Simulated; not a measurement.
Theory: DFT PBE, scalar-relativistic, plane waves, PAW. Settings: cutoff 420 eV, Γ-centred meshes spaced at most about 0.3 Å⁻¹ (2π included), Gaussian smearing. No spin polarisation.

Each guess is relaxed in cell and atoms at zero pressure, on a coarse mesh first where it starts far from rest and then on a converged one. The steps can't lower the symmetry of the start, but it can rise. Energies are static (0 K, no zero-point motion).

Two unrelaxed guesses for Y3ScO6:

A.

```cif
data_structure
_symmetry_space_group_name_H-M 'P3m1'
_symmetry_Int_Tables_number 156
_cell_length_a 3.7340
_cell_length_b 3.7340
_cell_length_c 11.9325
_cell_angle_alpha 90.000
_cell_angle_beta 90.000
_cell_angle_gamma 120.000
_cell_volume 144.08
loop_
_atom_site_label
_atom_site_type_symbol
_atom_site_symmetry_multiplicity
_atom_site_Wyckoff_symbol
_atom_site_fract_x
_atom_site_fract_y
_atom_site_fract_z
_atom_site_occupancy
Y1 Y 1 c 0.66667 0.33333 0.37546 1
Y2 Y 1 c 0.66667 0.33333 0.87546 1
Y3 Y 1 b 0.33333 0.66667 0.62454 1
Sc1 Sc 1 b 0.33333 0.66667 0.12454 1
O1 O 1 c 0.66667 0.33333 0.17663 1
O2 O 1 c 0.66667 0.33333 0.67663 1
O3 O 1 b 0.33333 0.66667 0.32337 1
O4 O 1 b 0.33333 0.66667 0.82337 1
O5 O 1 a 0.00000 0.00000 0.00000 1
O6 O 1 a 0.00000 0.00000 0.50000 1
```

B.

```cif
data_structure
_symmetry_space_group_name_H-M 'R3:H'
_symmetry_Int_Tables_number 146
_cell_length_a 5.7213
_cell_length_b 5.7213
_cell_length_c 15.2481
_cell_angle_alpha 90.000
_cell_angle_beta 90.000
_cell_angle_gamma 120.000
_cell_volume 432.25
loop_
_atom_site_label
_atom_site_type_symbol
_atom_site_symmetry_multiplicity
_atom_site_Wyckoff_symbol
_atom_site_fract_x
_atom_site_fract_y
_atom_site_fract_z
_atom_site_occupancy
Y1 Y 3 a 0.66667 0.33333 0.18917 1
Y2 Y 3 a 0.33333 0.66667 0.31083 1
Y3 Y 3 a 0.00000 0.00000 0.14416 1
Sc1 Sc 3 a 0.33333 0.66667 0.02251 1
O1 O 9 b 0.36756 0.33333 0.08333 1
O2 O 9 b 0.00000 0.29911 0.25000 1
```

Task: Do they relax into the same structure? If not, which is lower?

Result: No. B ends lower, by 52 meV/atom. A: P3m1 at 14.4 Å³/atom → P3m1 at 13.1 Å³/atom; B: R3 at 14.4 Å³/atom → R3 at 14.0 Å³/atom. Counting O atoms around Sc and Y (those within 1.25 times the shortest such distance or 1.15 times the sum of covalent radii; a plus sign parts nearer from farther groups; a slash parts the counts of unlike sites), the end of A has Y 3+4/4+3/7, Sc 4+3 and the end of B has Y 6, Sc 6. End of A. Conventional cell: a = 3.611 Å, c = 11.642 Å. Y on its first site has 3 O at 2.20 Å, 4 O at 2.38–2.51 Å and 3 Sc at 3.49 Å; around Sc lie 4 O at 2.10–2.13 Å, 3 O at 2.54 Å and 6 Y at 3.49–3.51 Å; O on its first site is surrounded by 3 Sc at 2.13 Å, 1 Y at 2.38 Å and 6 O at 2.68–2.80 Å; 7 more sites not described. End of B. Conventional cell: a = 5.695 Å, c = 14.925 Å. Y on its first site is surrounded by 3 O at 2.21 Å and 3 O at 2.37 Å; around Sc lie 6 O at 2.11–2.22 Å, 4 Y at 3.21–3.36 Å and 3 Y at 3.73 Å; O on its first site has 1 Sc at 2.11 Å and 3 Y at 2.26–2.37 Å; 3 more sites not described.

Shaken at random and relaxed again, the end of A falls into a cell with space group R3m (No. 160), 29 meV/atom lower, so it is a saddle point or a shallow minimum. Shaken at random and relaxed again, the end of B came back.
